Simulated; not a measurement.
A relaxed cell of MgZnO2 is given with its symmetry left out. The cell was found from a structure generator's guess, not taken from experiment.

These are results of DFT PBE, scalar-relativistic, plane waves, PAW, not measurements. Cutoff 420 eV, Γ-centred mesh, Gaussian smearing, no spin polarisation.

```yaml
crystal:
  lattice:
    - [1.63441, 0.94363, 5.29853]
    - [-1.63441, 0.94363, 5.29853]
    - [0.00000, -1.88726, 5.29853]
  atoms:
    - { symbol: Mg, position: [0.50140, 0.50140, 0.50140] }
    - { symbol: Zn, position: [0.99913, 0.99913, 0.99913] }
    - { symbol: O, position: [0.87357, 0.87357, 0.87357] }
    - { symbol: O, position: [0.37590, 0.37590, 0.37590] }
```

Formation energies are uncorrected and refer to the elements' standard structures at the same level (O₂ as a molecule).

(1) Find its symmetry and describe it.

(2) What is its formation energy per atom?

(3) Is it a metal?

## Answers

(1) R3m (No. 160), with Mg and Zn ordered on zinc blende sites. Conventional cell: a = 3.269 Å, c = 15.896 Å. Around Mg lie 4 O at 1.99 Å; Zn has 4 O at 2.00–2.01 Å; around O on its first site lie 3 Mg at 1.99 Å and 1 Zn at 2.00 Å; O on its second site has 1 Mg at 1.99 Å and 3 Zn at 2.01 Å.

(2) −2.012 eV/atom. Whether it is stable depends on the other phases of the system, which aren't compared here.

(3) No, the gap on the 12×12×12 mesh is 1.64 eV.

The last run used a 12×12×12 mesh for its 4-atom cell and Gaussian smearing of 0.02 eV. Kohn–Sham gaps at this level usually fall short of measured ones. A later test with randomly moved atoms came back to the same energy, though modes that don't fit the test's cell weren't probed.

Wall times with 4 atoms in the input, where recorded: PBE single point, 3.5 s; PBE cell relaxation, 2.3 min. They ran on one thread of Intel Xeon at 2.7 GHz. Launch command: `dft run input.yaml --threads 1 --pin off --max-ram 2560MiB --backend cpu --events-out ev --progress --plain --runs-dir out`. This isn't a like-for-like benchmark. The hosts were shared, and the program was a development build.
